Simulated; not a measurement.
All cells: G0W0@PBE, plasmon-pole screening, hard PAW set made for 700 eV; response cutoff 200 eV, empty bands to 200 eV, primitive cells on a 4×4×4 mesh, the pole fitted at a frequency of each cell's own, no spin-orbit coupling. Band edges are those of the mesh. The mesh is coarse, the sums aren't at the basis limit and many cells are compressed or hypothetical, so the values aren't those of the ambient crystals.

Question: Which cell has the electronic dielectric constant on this mesh equal to 2.8?
A.
```
CELL_PARAMETERS angstrom
0.00000 2.10370 2.10370
2.10370 0.00000 2.10370
2.10370 2.10370 0.00000
ATOMIC_POSITIONS crystal
Si 0.00000 0.00000 0.00000
C 0.25000 0.25000 0.25000
```
B.
```yaml
crystal:
  lattice:
    - [0.00000, 2.63000, 2.63000]
    - [2.63000, 0.00000, 2.63000]
    - [2.63000, 2.63000, 0.00000]
  atoms:
    - { symbol: K, position: [0.00000, 0.00000, 0.00000] }
    - { symbol: F, position: [0.50000, 0.50000, 0.50000] }
```
C.
```yaml
crystal:
  lattice:
    - [0.00000, 2.42500, 2.42500]
    - [2.42500, 0.00000, 2.42500]
    - [2.42500, 2.42500, 0.00000]
  atoms:
    - { symbol: Os, position: [0.00000, 0.00000, 0.00000] }
    - { symbol: O, position: [0.25000, 0.25000, 0.25000] }
    - { symbol: O, position: [0.75000, 0.75000, 0.75000] }
```
D.
```
O Li
1.0
     0.00000    2.22915    2.22915
     2.22915    0.00000    2.22915
     2.22915    2.22915    0.00000
O Li
1 2
Direct
  0.00000 0.00000 0.00000
  0.25000 0.25000 0.25000
  0.75000 0.75000 0.75000
```

Answer: D. The others: SiC 8.7, KF 1.9, OsO2 14.3.

Model cells at fixed atoms, which needn't be the relaxed known crystals. OsO2: open d or f shells are treated without spin polarisation, so the state needn't be the lowest. Coarse meshes can put the dielectric constant off by a tenth and more.
